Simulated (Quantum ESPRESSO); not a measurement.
# AgAu (P4/mmm) in Quantum ESPRESSO: equation of state

Aim: energy against volume of AgAu in PBE, for its equilibrium volume and stiffness.

Program: Quantum ESPRESSO 7.5. These are calculated values, not measurements. Logs are shortened: lines on timing, memory, paths and dates and some standing lists are left out, and cuts for length are marked.

## Step 1: The structure

Symmetry: P4/mmm, No. 123, tetragonal system. Conventional cell: a = 2.918 Å, b = 2.918 Å, c = 4.190 Å, α = 90.00°, β = 90.00°, γ = 90.00°. Around Ag (site symmetry 4/mmm) lie 4 Ag at 2.92 Å and 8 Au at 2.94 Å. Au (site symmetry 4/mmm) has 4 Au at 2.92 Å and 8 Ag at 2.94 Å as nearest neighbours.

The cell was built by a generator and needn't be a form met in nature.

## Step 2: Single point, PBE, 16.77 Å³/atom

pw.in

```
&CONTROL
  calculation = 'scf'
  prefix = 'pwscf'
  outdir = './tmp'
  pseudo_dir = './pseudo'
  tstress = .true.
  disk_io = 'nowf'
/
&SYSTEM
  ibrav = 0
  nat = 2
  ntyp = 2
  ecutwfc = 60
  nbnd = 27
  occupations = 'smearing'
  smearing = 'fd'
  degauss = 0.00367493
/
&ELECTRONS
  conv_thr = 4d-10
  electron_maxstep = 120
  mixing_beta = 0.5
/
ATOMIC_SPECIES
Ag   107.8682 Ag_ONCV_PBE-1.0.oncvpsp.upf
Au   196.9666 Au_ONCV_PBE-1.0.oncvpsp.upf
CELL_PARAMETERS angstrom
   2.8584322652    0.0000000000    0.0000000000
   0.0000000000    2.8584322652    0.0000000000
   0.0000000000    0.0000000000    4.1039955942
ATOMIC_POSITIONS crystal
Ag     0.0000000000    0.0000000000    0.0000000000
Au     0.5000000000    0.5000000000    0.5000000000
K_POINTS automatic
9 9 6 0 0 0
```

Potentials or basis: SSSP 1.3 efficiency PBE.

The run is started by

```console
$ OMP_NUM_THREADS=1 pw.x -in pw.in > pw.out
```

pw.out:

```text
This program is part of the open-source Quantum ESPRESSO suite
     for quantum simulation of materials; please cite
         "P. Giannozzi et al., J. Phys.:Condens. Matter 21 395502 (2009);
         "P. Giannozzi et al., J. Phys.:Condens. Matter 29 465901 (2017);
         "P. Giannozzi et al., J. Chem. Phys. 152 154105 (2020);
     in publications or presentations arising from this work. More details at

     Message from routine setup:
     using ibrav=0 with symmetry is DISCOURAGED, use correct ibrav instead

     G-vector sticks info
     --------------------
     sticks:   dense  smooth     PW     G-vecs:    dense   smooth      PW
     Sum         553     553    177                14279    14279    2445

     Using Slab Decomposition

     bravais-lattice index     =            0
     lattice parameter (alat)  =       5.4017  a.u.
     unit-cell volume          =     226.2868 (a.u.)^3
     number of atoms/cell      =            2
     number of atomic types    =            2
     number of electrons       =        38.00
     number of Kohn-Sham states=           27
     kinetic-energy cutoff     =      60.0000  Ry
     charge density cutoff     =     240.0000  Ry
     scf convergence threshold =      4.0E-10
     mixing beta               =       0.5000
     number of iterations used =            8  plain     mixing
     Exchange-correlation= PBE
                           (   1   4   3   4   0   0   0)

     celldm(1)=   5.401654  celldm(2)=   0.000000  celldm(3)=   0.000000
     celldm(4)=   0.000000  celldm(5)=   0.000000  celldm(6)=   0.000000

     crystal axes: (cart. coord. in units of alat)
               a(1) = (   1.000000   0.000000   0.000000 )
               a(2) = (   0.000000   1.000000   0.000000 )
               a(3) = (   0.000000   0.000000   1.435751 )

     reciprocal axes: (cart. coord. in units 2 pi/alat)
               b(1) = (  1.000000  0.000000  0.000000 )
               b(2) = (  0.000000  1.000000  0.000000 )
               b(3) = (  0.000000  0.000000  0.696500 )

     PseudoPot. # 1 for Ag read from file:
     Ag_ONCV_PBE-1.0.oncvpsp.upf
     Pseudo is Norm-conserving, Zval = 19.0
     Generated using ONCVPSP code by D. R. Hamann
     Using radial grid of 1398 points,  6 beta functions with:
                l(1) =   0
                l(2) =   0
                l(3) =   1
                l(4) =   1
                l(5) =   2
                l(6) =   2

     PseudoPot. # 2 for Au read from file:
     Au_ONCV_PBE-1.0.oncvpsp.upf
     Pseudo is Norm-conserving, Zval = 19.0
     Generated using ONCVPSP code by D. R. Hamann
     Using radial grid of 1278 points,  8 beta functions with:
                l(1) =   0
                l(2) =   0
                l(3) =   1
                l(4) =   1
                l(5) =   2
                l(6) =   2
                l(7) =   3
                l(8) =   3

     atomic species   valence    mass     pseudopotential
     Ag               19.00   107.86820     Ag( 1.00)
     Au               19.00   196.96660     Au( 1.00)

     16 Sym. Ops., with inversion, found

   Cartesian axes

     site n.     atom                  positions (alat units)
         1        Ag     tau(   1) = (   0.0000000   0.0000000   0.0000000  )
         2        Au     tau(   2) = (   0.5000000   0.5000000   0.7178753  )

     number of k points=    60  Fermi-Dirac smearing, width (Ry)=  0.0037
                       cart. coord. in units 2pi/alat
        k(    1) = (   0.0000000   0.0000000   0.0000000), wk =   0.0041152
        k(    2) = (   0.0000000   0.0000000   0.1160833), wk =   0.0082305
        k(    3) = (   0.0000000   0.0000000   0.2321666), wk =   0.0082305
        k(    4) = (   0.0000000   0.0000000  -0.3482499), wk =   0.0041152
        k(    5) = (   0.0000000   0.1111111   0.0000000), wk =   0.0164609
        k(    6) = (   0.0000000   0.1111111   0.1160833), wk =   0.0329218
[... 52 lines left out ...]
        k(   59) = (   0.4444444   0.4444444   0.2321666), wk =   0.0329218
        k(   60) = (   0.4444444   0.4444444  -0.3482499), wk =   0.0164609

     Dense  grid:    14279 G-vectors     FFT dimensions: (  27,  27,  40)

     Initial potential from superposition of free atoms

     starting charge      37.9996, renormalised to      38.0000
     Starting wfcs are   20 randomized atomic wfcs +    7 random wfcs

     Self-consistent Calculation

     iteration #  1     ecut=    60.00 Ry     beta= 0.50
     Davidson diagonalization with overlap
     ethr =  1.00E-02,  avg # of iterations =  4.8

     Threshold (ethr) on eigenvalues was too large:
     Diagonalizing with lowered threshold

     Davidson diagonalization with overlap
     ethr =  1.38E-04,  avg # of iterations =  3.5

     total energy              =    -561.99033465 Ry
     estimated scf accuracy    <       0.05218117 Ry

     iteration #  2     ecut=    60.00 Ry     beta= 0.50
     Davidson diagonalization with overlap
     ethr =  1.37E-04,  avg # of iterations =  2.3

     total energy              =    -562.00327990 Ry
     estimated scf accuracy    <       0.02742503 Ry

     iteration #  3     ecut=    60.00 Ry     beta= 0.50
     Davidson diagonalization with overlap
     ethr =  7.22E-05,  avg # of iterations =  1.8

     total energy              =    -562.00913355 Ry
     estimated scf accuracy    <       0.00096002 Ry

     iteration #  4     ecut=    60.00 Ry     beta= 0.50
     Davidson diagonalization with overlap
     ethr =  2.53E-06,  avg # of iterations =  3.5

     total energy              =    -562.00929879 Ry
     estimated scf accuracy    <       0.00007376 Ry

     iteration #  5     ecut=    60.00 Ry     beta= 0.50
     Davidson diagonalization with overlap
     ethr =  1.94E-07,  avg # of iterations =  2.0

     total energy              =    -562.00930884 Ry
     estimated scf accuracy    <       0.00000248 Ry

     iteration #  6     ecut=    60.00 Ry     beta= 0.50
     Davidson diagonalization with overlap
     ethr =  6.53E-09,  avg # of iterations =  1.9

     total energy              =    -562.00930926 Ry
     estimated scf accuracy    <       0.00000032 Ry

     iteration #  7     ecut=    60.00 Ry     beta= 0.50
     Davidson diagonalization with overlap
     ethr =  8.53E-10,  avg # of iterations =  2.0

     total energy              =    -562.00930931 Ry
     estimated scf accuracy    <          9.7E-09 Ry

     iteration #  8     ecut=    60.00 Ry     beta= 0.50
     Davidson diagonalization with overlap
     ethr =  2.56E-11,  avg # of iterations =  2.0

     total energy              =    -562.00930931 Ry
     estimated scf accuracy    <          9.1E-10 Ry

     iteration #  9     ecut=    60.00 Ry     beta= 0.50
     Davidson diagonalization with overlap
     ethr =  2.38E-12,  avg # of iterations =  2.0

     End of self-consistent calculation

          k = 0.0000 0.0000 0.0000 (  1803 PWs)   bands (ev):

   -86.0049 -72.3722 -37.3255 -37.2574 -37.2574 -35.8157 -35.7874 -35.7874
    10.6671  12.9077  13.0836  14.8239  14.9430  14.9430  16.1260  16.1313
    17.3795  17.5330  17.5330  20.8460  26.0453  30.3604  30.3604  35.0926
    37.1492  38.2808  38.8122

          k = 0.0000 0.0000 0.1161 (  1775 PWs)   bands (ev):

   -86.0049 -72.3722 -37.3243 -37.2571 -37.2571 -35.8175 -35.7876 -35.7876
    10.9507  13.0325  13.1846  14.6906  15.0647  15.0647  15.9905  16.1649
    17.3036  17.3036  17.3327  19.2853  28.0898  30.9325  30.9325  35.2819
    36.9922  37.9717  38.2543

          k = 0.0000 0.0000 0.2322 (  1763 PWs)   bands (ev):

   -86.0049 -72.3722 -37.3220 -37.2567 -37.2567 -35.8211 -35.7881 -35.7881
    11.6959  13.3244  13.4679  14.3434  15.4062  15.4062  15.6794  16.2538
    16.7590  16.7590  17.0311  17.2281  31.7941  32.4760  32.4760  35.6853
    36.5963  37.0344  37.0344

          k = 0.0000 0.0000-0.3482 (  1788 PWs)   bands (ev):

   -86.0049 -72.3722 -37.3208 -37.2565 -37.2565 -35.8229 -35.7884 -35.7884
    12.2655  13.4943  13.8099  13.9699  15.6930  15.7147  15.7471  15.7471
    16.3062  16.3221  16.3221  17.1679  34.2515  34.2515  34.6268  35.1527
    35.1527  35.9035  36.2780

          k = 0.0000 0.1111 0.0000 (  1795 PWs)   bands (ev):

   -86.0043 -72.3714 -37.3235 -37.2724 -37.2561 -35.8154 -35.7989 -35.7866
    10.9480  13.0506  13.2517  14.8501  14.9336  15.0173  16.0430  16.1537
    16.9262  17.1942  17.4643  21.7315  25.9315  28.9297  30.8729  35.2942
    37.0281  38.0355  38.5237

          k = 0.0000 0.1111 0.1161 (  1787 PWs)   bands (ev):

   -86.0043 -72.3714 -37.3226 -37.2723 -37.2559 -35.8170 -35.7990 -35.7868
    11.2181  13.1686  13.3558  14.7243  15.0555  15.1064  16.0303  16.0919
    16.6334  17.0093  17.4247  20.1362  27.8581  29.6057  31.4051  35.0621
    36.3245  37.4693  39.1039

          k = 0.0000 0.1111 0.2322 (  1776 PWs)   bands (ev):

   -86.0043 -72.3714 -37.3208 -37.2722 -37.2555 -35.8199 -35.7991 -35.7873
    11.9259  13.4364  13.6501  14.4135  15.2502  15.3631  15.7674  16.0337
    16.1091  16.7216  17.2721  18.0345  30.2364  32.1126  32.8717  33.8503
    35.9974  37.4052  37.4520

          k = 0.0000 0.1111-0.3482 (  1758 PWs)   bands (ev):

   -86.0043 -72.3714 -37.3199 -37.2721 -37.2553 -35.8213 -35.7993 -35.7875
    12.4705  13.6049  13.9414  14.0996  15.1959  15.2804  15.6557  15.8849
    16.3784  16.6950  16.8531  17.1500  31.7809  32.4169  34.6468  34.8277
    35.4263  36.2032  36.7527

          k = 0.0000 0.2222 0.0000 (  1799 PWs)   bands (ev):

   -86.0030 -72.3694 -37.3185 -37.3104 -37.2529 -35.8281 -35.8147 -35.7846
    11.7199  13.3418  13.7879  14.6321  15.1378  15.2292  15.8433  15.9285
    16.3508  16.7562  17.2664  23.5612  25.0903  27.0490  32.2835  34.6368
    35.1067  37.4956  38.1946

          k = 0.0000 0.2222 0.1161 (  1786 PWs)   bands (ev):

   -86.0030 -72.3694 -37.3185 -37.3105 -37.2527 -35.8280 -35.8152 -35.7848
    11.9154  13.4115  13.9042  14.7386  15.1122  15.1977  15.6892  15.9238
    16.2774  16.6024  17.3494  21.6032  25.8560  29.0968  32.7092  32.8106
    36.0393  37.0407  39.2531
[... 304 lines left out ...]
   -85.9970 -72.3607 -37.3736 -37.3431 -37.3011 -35.8743 -35.8516 -35.8070
    13.2758  13.3030  13.5629  13.6786  15.9383  16.1221  16.4253  16.7495
    17.0710  17.5422  19.7882  22.2591  25.9438  28.1434  28.5491  30.4728
    31.5643  31.8334  36.9914

          k = 0.3333 0.4444 0.2322 (  1772 PWs)   bands (ev):

   -85.9970 -72.3607 -37.3734 -37.3424 -37.3020 -35.8745 -35.8523 -35.8068
    13.5677  13.6497  14.0254  14.1247  15.1470  15.3725  16.0298  16.5199
    16.8320  17.5211  20.9954  23.5089  24.1924  26.6569  28.5222  30.3226
    31.3882  32.5786  37.3648

          k = 0.3333 0.4444-0.3482 (  1766 PWs)   bands (ev):

   -85.9970 -72.3607 -37.3732 -37.3421 -37.3025 -35.8746 -35.8527 -35.8068
    14.0139  14.0852  14.1046  14.1982  14.7806  14.9295  15.7999  16.3057
    16.7415  17.4807  21.9017  23.1083  24.5929  25.4927  29.2115  29.4896
    31.5741  32.1004  38.7971

          k = 0.4444 0.4444 0.0000 (  1790 PWs)   bands (ev):

   -85.9960 -72.3592 -37.3715 -37.3715 -37.2981 -35.8718 -35.8716 -35.8052
    12.9263  12.9656  13.1608  13.1833  16.7916  16.8688  17.3279  17.3421
    17.4371  17.8533  20.2083  21.5881  25.6520  28.1534  29.7787  29.8095
    30.3497  30.3758  36.4301

          k = 0.4444 0.4444 0.1161 (  1780 PWs)   bands (ev):

   -85.9960 -72.3592 -37.3711 -37.3710 -37.2984 -35.8723 -35.8721 -35.8053
    13.0862  13.1259  13.3201  13.3717  16.5401  16.5630  16.7318  17.0090
    17.2027  17.9373  21.0347  22.3865  25.5746  27.7492  28.3134  29.7417
    29.9197  30.7725  37.3676

          k = 0.4444 0.4444 0.2322 (  1770 PWs)   bands (ev):

   -85.9960 -72.3592 -37.3704 -37.3701 -37.2990 -35.8731 -35.8731 -35.8056
    13.4771  13.5711  13.7923  13.8557  15.4461  15.5607  16.2295  16.7404
    16.9088  17.9696  22.4783  24.0980  25.2530  26.8128  27.4877  28.1989
    29.4576  30.5280  38.9493

          k = 0.4444 0.4444-0.3482 (  1774 PWs)   bands (ev):

   -85.9960 -72.3592 -37.3700 -37.3697 -37.2992 -35.8737 -35.8735 -35.8058
    13.7834  13.8998  14.4483  14.5161  14.5504  14.6018  15.9182  16.4261
    16.9005  17.9761  23.3707  24.8145  25.7016  26.4916  26.6428  27.1982
    29.2563  30.2326  40.5769

     the Fermi energy is    19.7507 ev

!    total energy              =    -562.00930931 Ry
     estimated scf accuracy    <          5.5E-11 Ry
     smearing contrib. (-TS)   =      -0.00035864 Ry
     internal energy E=F+TS    =    -562.00895067 Ry

     The total energy is F=E-TS. E is the sum of the following terms:
     one-electron contribution =    -194.55566887 Ry
     hartree contribution      =     116.23653457 Ry
     xc contribution           =     -52.53619378 Ry
     ewald contribution        =    -431.15362259 Ry

     convergence has been achieved in   9 iterations

     Computing stress (Cartesian axis) and pressure

          total   stress  (Ry/bohr**3)                   (kbar)     P=       80.44
   0.00052875   0.00000000   0.00000000           77.78        0.00        0.00
   0.00000000   0.00052875   0.00000000            0.00       77.78        0.00
   0.00000000   0.00000000   0.00058290            0.00        0.00       85.75

=------------------------------------------------------------------------------=
   JOB DONE.
=------------------------------------------------------------------------------=
```

Wall time 43 s (1 thread of Arm Neoverse V1, shared host); peak memory 0.09 GiB.

What came out:

```yaml
Free_energy: -7646.5262 eV
Pressure: 8.0 GPa
Band_gap_on_the_k_mesh: none (metal or under the smearing width)
```

## Step 3: Single point, PBE, 17.12 Å³/atom

Edit pw.in of step 2 so:

```diff
@@ -27,5 +27,5 @@
 CELL_PARAMETERS angstrom
-   2.8584322652    0.0000000000    0.0000000000
-   0.0000000000    2.8584322652    0.0000000000
-   0.0000000000    0.0000000000    4.1039955942
+   2.8785627332    0.0000000000    0.0000000000
+   0.0000000000    2.8785627332    0.0000000000
+   0.0000000000    0.0000000000    4.1328979239
 ATOMIC_POSITIONS crystal
```

Potentials or basis: SSSP 1.3 efficiency PBE.

The run is started by

```console
$ OMP_NUM_THREADS=1 pw.x -in pw.in > pw.out
```

Wall time 43 s (1 thread of Arm Neoverse V1, shared host); peak memory 0.09 GiB.

It converged, with:

| Property | Result |
| --- | --- |
| Free energy | -7646.5549 eV |
| Pressure | 4.8 GPa |
| Band gap on the k mesh | none (metal or under the smearing width) |

## Step 4: Single point, PBE, 17.48 Å³/atom

Edit pw.in of step 3 so:

```diff
@@ -27,5 +27,5 @@
 CELL_PARAMETERS angstrom
-   2.8785627332    0.0000000000    0.0000000000
-   0.0000000000    2.8785627332    0.0000000000
-   0.0000000000    0.0000000000    4.1328979239
+   2.8984155173    0.0000000000    0.0000000000
+   0.0000000000    2.8984155173    0.0000000000
+   0.0000000000    0.0000000000    4.1614015689
 ATOMIC_POSITIONS crystal
```

The run is started by

```console
$ OMP_NUM_THREADS=1 pw.x -in pw.in > pw.out
```

Wall time 43 s (1 thread of Arm Neoverse V1, shared host); peak memory 0.09 GiB.

Results (log left out):

```
Free energy            : -7646.5702 eV
Pressure               : 2.0 GPa
Band gap on the k mesh : none (metal or under the smearing width)
```

## Step 5: Single point, PBE, 17.84 Å³/atom

Edit pw.in of step 4 so:

```diff
@@ -27,5 +27,5 @@
 CELL_PARAMETERS angstrom
-   2.8984155173    0.0000000000    0.0000000000
-   0.0000000000    2.8984155173    0.0000000000
-   0.0000000000    0.0000000000    4.1614015689
+   2.9180000000    0.0000000000    0.0000000000
+   0.0000000000    2.9180000000    0.0000000000
+   0.0000000000    0.0000000000    4.1895200000
 ATOMIC_POSITIONS crystal
```

The run is started by

```console
$ OMP_NUM_THREADS=1 pw.x -in pw.in > pw.out
```

It took 44 s on 1 thread of Arm Neoverse V1, shared host; peak memory 0.09 GiB.

The run converged. Its results:

```yaml
Free_energy: -7646.5739 eV
Pressure: -0.4 GPa
Band_gap_on_the_k_mesh: none (metal or under the smearing width)
```

## Step 6: Single point, PBE, 18.19 Å³/atom

Edit pw.in of step 5 so:

```diff
@@ -27,5 +27,5 @@
 CELL_PARAMETERS angstrom
-   2.9180000000    0.0000000000    0.0000000000
-   0.0000000000    2.9180000000    0.0000000000
-   0.0000000000    0.0000000000    4.1895200000
+   2.9373250665    0.0000000000    0.0000000000
+   0.0000000000    2.9373250665    0.0000000000
+   0.0000000000    0.0000000000    4.2172659742
 ATOMIC_POSITIONS crystal
```

Potentials or basis: SSSP 1.3 efficiency PBE.

The run is started by

```console
$ OMP_NUM_THREADS=1 pw.x -in pw.in > pw.out
```

Wall time 45 s (1 thread of Arm Neoverse V1, shared host); peak memory 0.09 GiB.

It converged, with:

| Property | Result |
| --- | --- |
| Free energy | -7646.5673 eV |
| Pressure | -2.6 GPa |
| Band gap on the k mesh | none (metal or under the smearing width) |

## Step 7: Single point, PBE, 18.55 Å³/atom

Edit pw.in of step 6 so:

```diff
@@ -27,5 +27,5 @@
 CELL_PARAMETERS angstrom
-   2.9373250665    0.0000000000    0.0000000000
-   0.0000000000    2.9373250665    0.0000000000
-   0.0000000000    0.0000000000    4.2172659742
+   2.9563991403    0.0000000000    0.0000000000
+   0.0000000000    2.9563991403    0.0000000000
+   0.0000000000    0.0000000000    4.2446515855
 ATOMIC_POSITIONS crystal
```

The run is started by

```console
$ OMP_NUM_THREADS=1 pw.x -in pw.in > pw.out
```

Run time: 46 s. Hardware: 1 thread of Arm Neoverse V1, shared host; peak memory 0.09 GiB.

Results (log left out):

| Item | Value |
| --- | --- |
| Free energy | -7646.5520 eV |
| Pressure | -4.4 GPa |
| Band gap on the k mesh | none (metal or under the smearing width) |

## Step 8: Single point, PBE, 18.91 Å³/atom

Edit pw.in of step 7 so:

```diff
@@ -27,5 +27,5 @@
 CELL_PARAMETERS angstrom
-   2.9563991403    0.0000000000    0.0000000000
-   0.0000000000    2.9563991403    0.0000000000
-   0.0000000000    0.0000000000    4.2446515855
+   2.9752302158    0.0000000000    0.0000000000
+   0.0000000000    2.9752302158    0.0000000000
+   0.0000000000    0.0000000000    4.2716883118
 ATOMIC_POSITIONS crystal
```

The run is started by

```console
$ OMP_NUM_THREADS=1 pw.x -in pw.in > pw.out
```

It took 46 s on 1 thread of Arm Neoverse V1, shared host; peak memory 0.1 GiB.

It converged, with:

| Item | Value |
| --- | --- |
| Free energy | -7646.5289 eV |
| Pressure | -6.0 GPa |
| Band gap on the k mesh | none (metal or under the smearing width) |

## Step 9: Equation of state, PBE

Potentials or basis: SSSP 1.3 efficiency PBE.

No new run: the results of the series are fitted here.

What came out:

* Equilibrium volume: 17.78 Å³/atom
* Bulk modulus at fixed shape and positions: 116 GPa
* Pressure derivative of the bulk modulus: 5.9

Energy against volume, from the lowest point:
```
volume (Å³/atom)  energy (meV/atom)
          16.766              23.84
          17.123               9.49
          17.480               1.82
          17.836               0.00
          18.193               3.27
          18.550              10.96
          18.906              22.50
```

Caveat: the cell was scaled at fixed shape and fractional positions, which overstates the stiffness of a crystal with free parameters, most of all of layers and chains.
